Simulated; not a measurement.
**Sc started on a Si site in β-Si3N4, 168 atoms, charge −1 (first site at 0.587, 0.384, 0.417 in fractions of the cell)**

All numbers come from an electronic-structure code (PAW, plane waves, no spin–orbit coupling) at the single k point (¼, ¼, ¼) without its symmetry partners. The atoms were relaxed with PBEsol in a fixed cell; other functionals are single points on those atoms unless said otherwise. The valence top and gap of the host come from its small cell on a dense mesh, with the band extrema sought between the mesh points, lined up by the mean potential, PBEsol gap 4.19 eV, HSE06 gap 5.76 eV. The charge correction uses an assumed dielectric constant of 8.

Cell: a = 15.249 Å, b = 15.249 Å, c = 8.731 Å, α = 90.00°, β = 90.00°, γ = 120.00°.

Nearest atoms after relaxation, from the placed atom (for vacancies from the middle of the vacant sites): N at 1.97 Å, N at 1.97 Å, N at 1.98 Å, N at 2.00 Å, N at 2.91 Å, Si at 2.94 Å, Si at 2.94 Å, Si at 2.99 Å.

Chemical potentials μ are those of reference phases of the elements at zero temperature by the same functional (the usual solids, diamond for C, grey Sn, and the molecules H2, N2, O2, F2, Cl2, Br2 and S8).

```csv
functional,E(defect) − E(host) − Σ nμ + q·E_VBM (eV),monopole (eV),alignment (eV),formation energy at E_F = VBM (eV),moment (μB),"wall time, shared host"
PBEsol,2.17,0.20,-0.02,2.35,0 (no spin),17 s on NVIDIA GB300 (relaxation)
```

Estimate the formation energy and moment that HSE06 gives on these atoms.

2.97 eV at E_F = VBM (2.79 eV before the monopole term 0.20 eV and the alignment -0.02 eV), moment 0 (no spin).

HSE06 one-electron levels near the gap (the ten most localised at most), from the host's valence top, not corrected for the charge's images:

| level (eV) | spin | filling | atoms sharing it | element of the atom with most weight |
| --- | --- | --- | --- | --- |
| -0.27 | both | 2.00 | 62.5 | spread |
| -0.23 | both | 2.00 | 51.2 | spread |
| -0.09 | both | 2.00 | 33.4 | N |
| 0.01 | both | 2.00 | 8.3 | N |

All elements are taken at their own reference at once; growth conditions shift these energies, within the limits that competing phases set.

One k point and a cell of this size can leave errors of several tenths of an eV in such numbers.
